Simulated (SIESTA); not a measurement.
CuO:

```
Cu O
1.0
     3.17550    0.00000    0.00000
     0.00000    3.17550    0.00000
     0.00000    0.00000    4.64953
Cu O
2 2
Direct
  0.00000 0.00000 0.00000
  0.50000 0.50000 0.00000
  0.50000 0.00000 0.26700
  0.00000 0.50000 0.73300
```

The cell was built by a generator and needn't be a form met in nature.

```yaml
Program: SIESTA 5.4.2
Task: relaxation of cell and atoms
Functional: PBE
Potentials_or_basis: PseudoDojo 0.4 standard (PBE files)
Basis: DZP (energy shift 0.003 Ry; two zetas on semicore shells)
Grid_cutoff: 800 Ry
Energy_shift: 0.003 Ry
k_mesh: 6 × 6 × 4
Occupations: fermi-dirac, width 0.05 eV
Spin: no spin polarisation
```

At the start: pressure 19.0 GPa; volume 11.72 Å³/atom.

**Question.** Where does the relaxation end?

**Answer.** Over 24 steps the energy falls by 716.2 meV/atom and the volume is 12.82 Å³/atom (+9.4 %); space group P4/nmm (No. 129, to 0.05 Å).

The path:
```csv
step,energy change (eV),largest force (eV/Å),pressure (GPa),volume (Å³)
1,0.0000,0.5227,19.03,46.88
2,-0.1695,0.6119,16.41,47.59
3,-0.9179,1.0325,4.70,51.79
4,-1.3703,1.3678,-3.02,56.20
5,-1.5761,1.3859,-8.22,60.70
6,-1.6529,1.2570,-7.96,61.05
7,-2.0615,0.9407,-3.57,60.47
8,-2.5288,1.0403,-4.04,61.03
9,-2.7252,0.4246,-6.31,61.25
10,-2.8104,0.2073,-2.95,59.37
11,-2.8372,0.0339,-0.02,57.83
12,-2.8404,0.0041,-0.16,57.65
13,-2.8421,0.0148,-0.28,57.41
14,-2.8427,0.0192,-0.25,57.22
15,-2.8438,0.0169,-0.26,56.86
16,-2.8500,0.0014,-1.21,54.77
17,-2.8471,0.0272,-3.27,52.70
18,-2.8514,0.0084,-1.48,54.01
19,-2.8535,0.0150,-1.52,53.55
20,-2.8583,0.1051,-1.19,50.64
21,-2.8618,0.0260,-0.70,52.23
22,-2.8641,0.0146,-0.39,51.65
23,-2.8646,0.0178,0.07,50.94
24,-2.8649,0.0037,-0.05,51.28
```

Final structure:
```cif
data_structure
_symmetry_space_group_name_H-M 'P 1'
_symmetry_Int_Tables_number 1
_cell_length_a 3.9067
_cell_length_b 3.9067
_cell_length_c 3.3596
_cell_angle_alpha 90.000
_cell_angle_beta 90.000
_cell_angle_gamma 90.000
_cell_volume 51.28
loop_
_atom_site_label
_atom_site_type_symbol
_atom_site_fract_x
_atom_site_fract_y
_atom_site_fract_z
_atom_site_occupancy
Cu1 Cu 0.00000 0.00000 0.00000 1
Cu2 Cu 0.50000 0.50000 0.00000 1
O1 O 0.50000 0.00000 0.93895 1
O2 O 0.00000 0.50000 0.06105 1
```

Caveat: short orbitals over semicore shells can move pressures by several GPa; the basis of atomic orbitals isn't converged, which shifts pressures, moduli and gaps; the run has no spin polarisation.

Time and hardware: the PBE cell relaxation behind this (4 atoms in its input) took 29 min of wall time on one thread of Intel Xeon Platinum 8488C (Sapphire Rapids). The host was shared with other jobs.
